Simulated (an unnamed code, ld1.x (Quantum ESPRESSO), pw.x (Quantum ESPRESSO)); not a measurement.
From atom to crystal: RRKJ potential for beryllium

beryllium (Be), norm-conserving RRKJ (Kleinman–Bylander form), made with ld1.x (Quantum ESPRESSO) 7.5 (PBE, scalar-relativistic). Core [He], reference 2s2 2p0. Waves: 2s (bound): rc 2.25 bohr; 2p (bound, empty): rc 3.80 bohr; 3d channel at 0.05 Ry: rc 4.00 bohr. Local part: all-electron potential smoothed inside 3.40 bohr (lloc = -1). Core correction: Bessel-smoothed model core inside 1.50 bohr.

Atomic tests: cutoffs needed: 12 Ry and 18 Ry (the cutoffs (Ry, on a coarse ladder) from which the occupation-weighted sum of valence levels, in a spherical-Bessel basis at the reference potential, stays within 10 and 1 mRy of its value at 400 Ry); ghost test: no extra level below or beside the all-electron valence levels (s, p, d, f tested) (spherical-Bessel basis up to 400 Ry, 20 bohr box); largest excitation error: -162 meV (all-electron minus pseudo) for 2s0 2p1, out of 5 test configurations.

Crystal test: bcc Be in pw.x 7.5, no spin, 18³ k-points, Fermi–Dirac smearing 0.01 Ry, cutoffs 50/200 Ry. The reference is all-electron LAPW (unnamed code) with the same functional, mesh and smearing; V0 and B0 come from Birch–Murnaghan fits to the pressures at five volumes. Errors are pseudo minus all-electron; Δ is the rms difference of the E(V) curves that follow from these fits, minima aligned, over ±6 % about the mean V0. Mesh and smearing are coarse, so the numbers serve the comparison and aren't converged zero-temperature values; the lattice is a test structure that the element need not adopt.

All-electron: a0 = 2.501 Å (V0 = 7.82 Å³/atom), B0 = 122.0 GPa.

Problem. How far does the potential miss the all-electron equation of state?

Solution. mean pressure error (GPa): -49.61. The pressure does not cross zero within the volumes sampled, so no fit is given. The largest radius (4.00 bohr) exceeds half the bond length (2.05 bohr), so the spheres overlap, which is one possible source of error among others. This is a poor potential for the solid. The pseudo pressure rises with volume over the whole range, a mechanical instability.

| V (Å³/atom) | P all-electron (GPa) | P pseudo (GPa) |
| --- | --- | --- |
| 7.430 | 6.89 | -51.25 |
| 7.625 | 3.27 | -50.24 |
| 7.821 | 0.04 | -49.22 |
| 8.017 | -2.85 | -48.21 |
| 8.212 | -5.43 | -47.21 |

Problem. At the middle volume, how do free energy and pressure move when the wave cutoff is lowered (ecutrho kept at four times it)?

Solution.

```tsv
cutoff (Ry)	shift of F (meV/atom)	shift of P (GPa)
22	+0.4	-0.02
30	+0.2	-0.01
40	+0.0	-0.00
```

The run at the middle volume (195 k-points, 5 iterations) took about 3.1 s on one core of a shared host (Neoverse-V1, 32 threads, 247 GiB, load 10).
